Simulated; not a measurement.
PbSnO3, cubic perovskite was relaxed with 4 functionals, cell and atoms free, the symmetry of the start kept (meshes: PBE 6×6×6, r2SCAN 6×6×6, PBEsol 6×6×6, LDA 6×6×6). The structure was generated, not taken from experiment, and needn't be the ground state; spin polarisation is off.

The PBEsol result:
```xyz
5
Lattice="4.0724 0.0000 0.0000 0.0000 4.0724 0.0000 0.0000 0.0000 4.0724" Properties=species:S:1:pos:R:3 pbc="T T T"
Pb    0.0000    0.0000    0.0000
Sn    2.0362    2.0362    2.0362
O     2.0362    2.0362    0.0000
O     2.0362    0.0000    2.0362
O     0.0000    2.0362    2.0362
```

Space group Pm-3m (No. 221), cubic; a = 4.072 Å in the conventional setting, 13.51 Å³ an atom. Around Pb lie 12 O at 2.88 Å; around Sn lie 6 O at 2.04 Å; around O lie 2 Sn at 2.04 Å and 4 Pb at 2.88 Å.

(1) What lattice does r2SCAN give?

(2) What lattice does PBE give?

(3) Held at the r2SCAN cell, what mean stress do LDA and PBE find, and does its sign point to their own minimum?

## Answers

(1) a = 4.076 Å; the volume differs by +0.2 % from PBEsol's. Pb is surrounded by 12 O at 2.88 Å; Sn is surrounded by 6 O at 2.04 Å; O is surrounded by 2 Sn at 2.04 Å and 4 Pb at 2.88 Å.

(2) a = 4.123 Å; the volume differs by +3.8 % from PBEsol's. Pb has 12 O at 2.92 Å; Sn has 6 O at 2.06 Å; O has 2 Sn at 2.06 Å and 4 Pb at 2.92 Å.

(3) Yes. LDA -5.03 GPa, and its relaxed volume is -3.0 % from r2SCAN's; PBE +5.55 GPa, and its relaxed volume is +3.5 % from r2SCAN's. Compression counts positive, so a positive stress asks for a larger cell.

Wall-clock times with 5 atoms in the input: LDA single point, 2.5 s; PBE band structure, 3 s; PBEsol relaxation, 13 s; PBE relaxation, 14 s; LDA relaxation, 14 s; r2SCAN relaxation, 17 s. They ran on 2 threads of AMD EPYC 7R13 (Zen 3). Launch command: `dft run input.yaml --threads 2 --pin off --max-ram 29491MiB --backend cpu --events-out ev --progress --plain --runs-dir out`. This isn't a like-for-like benchmark. The hosts were shared with other jobs. The program was a development build.
